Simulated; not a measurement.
Input and command of a calculation (plane waves; scalar-relativistic PAW potentials unless the input names others):

```yaml
crystal:
  lattice:
    - [5.5832908884, 0.0, 0.0]
    - [0.0, 5.5832908884, 0.0]
    - [0.0, 0.0, 5.5832908884]
  atoms:
    - { symbol: Cs, position: [0.0, 0.0, 0.0] }
    - { symbol: Cs, position: [0.5, 0.5, 0.5] }
    - { symbol: Be, position: [0.0, 0.5, 0.25] }
    - { symbol: Be, position: [0.0, 0.5, 0.75] }
    - { symbol: Be, position: [0.25, 0.0, 0.5] }
    - { symbol: Be, position: [0.75, 0.0, 0.5] }
    - { symbol: Be, position: [0.5, 0.75, 0.0] }
    - { symbol: Be, position: [0.5, 0.25, 0.0] }
basis:
  ecutwfc: 420
  ecutrho_ratio: 2
kpoints:
  mp_grid: { grid: [8, 8, 8] }
hamiltonian:
  xc: pbe
scf:
  occupations: { method: gaussian, width: 0.1 }
  max_iter: 100
output:
  forces: true
  eigenvalues: true
  stress: true
```

```bash
dft run input.yaml --threads 1 --pin off --max-ram 2560MiB --backend cpu --events-out ev --progress --plain --runs-dir out
```

Abridged log:
```
Warning: basis.ecutrho_ratio = 2 (ecutrho = 840 eV) is below the records' recommended 1680 eV
settings of this run that can trade accuracy for cost: basis.ecutrho_ratio < 4. Do not mix this run's numbers with those of runs without the same settings; the input reference describes each key
Pseudopotentials: kind: paw
Pseudopotential: Cs, paw, valence charge 9, recommended cutoff 420 eV (normal)
Pseudopotential: Be, paw, valence charge 2, recommended cutoff 420 eV (normal)
Functional definition: PBE
Crystal: 8 atoms, lattice volume = 174.049 Å³
Basis set: ecut = 420 eV, 3407 PW (Γ), exchange–correlation on 64×64×64 points (8 copies of the dense FFT grid, shifted against one another)
Bands: 23, of which v1, the nominal top of the filled ones, is band 15 counted from 1 (14 counted from 0)
Symmetry: 48 space group operations
Space group: Pm-3n (ITA 223), of the structure as read, at distance tolerance 5.6e-5 Å
k-points: 35 of 512
Initial density: superposition of atomic densities (neutral atoms: chi_scale 0, normalization atom), corrected by the library's trained network
Initial wavefunctions: pseudopotential atomic-orbital guess
Functional: x = pbe(κ = 0.804, μ = 0.21951497), c = pbe(β = 0.06672455)
SCF iter   1: F=—  HF=-11883.408354 eV  |F-HF|=—  |Δ(HF+E_count)|=         —  Δρ=2.62e-3  dr2=1.98e-2  ethr=1.77e-3  ⟨swp⟩=7.1  Hψ=4364  notcnv=0
SCF iter   2: F=—  HF=-11883.407118 eV  |F-HF|=—  |Δ(HF+E_count)|=   1.24e-3  Δρ=1.68e-3  dr2=8.73e-3  ethr=6.61e-5  ⟨swp⟩=1.0  Hψ=1085  notcnv=0
SCF iter   3: F=—  HF=-11883.405609 eV  |F-HF|=—  |Δ(HF+E_count)|=   1.51e-3  Δρ=2.44e-4  dr2=7.79e-5  ethr=2.91e-5  ⟨swp⟩=2.5  Hψ=1116  notcnv=0
SCF iter   4: F=—  HF=-11883.406034 eV  |F-HF|=—  |Δ(HF+E_count)|=   4.25e-4  Δρ=5.22e-5  dr2=7.86e-6  ethr=2.60e-7  ⟨swp⟩=2.0  Hψ=1293  notcnv=0
SCF iter   5: F=—  HF=-11883.406033 eV  |F-HF|=—  |Δ(HF+E_count)|=   7.82e-7  Δρ=1.36e-5  dr2=3.89e-7  ethr=2.62e-8  ⟨swp⟩=2.1  Hψ=1148  notcnv=0
SCF iter   6: F=-11883.406033 eV  HF=-11883.406033 eV  |F-HF|=1.12e-8  |Δ(HF+E_count)|=   1.17e-8  Δρ=2.54e-6  dr2=1.98e-8  ethr=3.33e-10  ⟨swp⟩=8.3  Hψ=3826  notcnv=0
SCF 1 converged in 6 iterations: F = -11883.406033 eV  dr2 = 1.98e-8
SCF converged after 6 iterations
Free energy (F): -11883.406033 eV
Harris-Foulkes:  -11883.406033 eV  (|F-HF|=1.12e-8)
Internal energy: -11883.378619 eV  (E = F + TS)
E sigma→0 (E₀):  -11883.392326 eV
Entropy (-TS):   -0.027414 eV (-3.427 meV/atom)
Fermi energy:    5.395543 eV
--- Forces (eV/Å), atoms counted from 1 ---
  atom   1  Cs     0.00000000     0.00000000     0.00000000
  atom   2  Cs     0.00000000     0.00000000     0.00000000
  atom   3  Be     0.00000000     0.00000000     0.00000000
  atom   4  Be     0.00000000     0.00000000     0.00000000
  atom   5  Be     0.00000000     0.00000000     0.00000000
  atom   6  Be     0.00000000     0.00000000     0.00000000
  atom   7  Be     0.00000000     0.00000000     0.00000000
  atom   8  Be     0.00000000     0.00000000     0.00000000
--- Stress (GPa, compression-positive) ---
        0.005371       0.000000       0.000000
        0.000000       0.005371       0.000000
        0.000000       0.000000       0.005371
  P = ⅓ Tr σ = 0.0054 GPa (0.054 kbar)
settings of this run that can trade accuracy for cost: basis.ecutrho_ratio < 4. Do not mix this run's numbers with those of runs without the same settings; the input reference describes each key
```

One setting here is unusual or wrong in general: a density cutoff too low for products of the waves, which reach up to 4 times the waves' cutoff (basis.ecutrho_ratio: not typed → 2). For this cell it did little harm to the result: the run converged in 6 SCF iterations with an energy at zero smearing 0.03 meV/atom below the reference's, pressure 0.01 GPa, largest force 0.000 eV/Å, no gap on the mesh. A reference run on usual settings, whose relaxation ended at this geometry, converged, and the end of its own relaxation has pressure 0.01 GPa, largest force 0.000 eV/Å, no gap on the mesh.

Time: 19 s on 1 thread of Arm Neoverse N1, on a shared host, peak memory 0.42 GiB.